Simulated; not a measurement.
Two states of MnHg

```
CELL_PARAMETERS angstrom
3.31753 0.00000 0.00000
-0.04183 3.35231 0.00000
0.00000 0.00000 15.37095
ATOMIC_POSITIONS crystal
Hg 0.00902 0.94964 0.14700
Mn 0.49523 0.56145 0.05765
```

The numbers come from plane-wave PAW DFT: r2SCAN, 500 eV, 5×5×1 (shifted by 0, 0.5, 0 steps) k points, fermi-dirac occupations (width 0.1 eV). Nothing was relaxed.

State A: Mn2 down (collinear spin). State B: no moments (no spin polarisation).

**Question.** Which state is lower, and how do they differ?

**Answer.** State A is lower by 1681.7 meV an atom at zero smearing; in free energy at this smearing B lies +1653.4 meV an atom from A.

```
state  free energy (meV/atom)  largest moment in a small sphere (μB)  net moment (μB/cell)  gap on mesh (eV)  pressure (GPa)  largest force (eV/Å)
    A                     0.0                                   4.19                  4.60             metal             0.8                  1.66
    B                  1653.4                                   0.00                  0.00             metal            -1.9                  1.26
```

Origin: a slab in vacuum, so it need not be a known compound. Caveats: the exchange-correlation potential is rough where the density is thin; the k mesh is coarse if the cell is a metal; atoms or cell far from equilibrium; stress is the mean over slab and vacuum.

Cost: of two timed runs behind this (inputs of 2 atoms), the shorter took 65 s of wall time and the longer 2 min, on one thread (processor not recorded). The program was a development build.
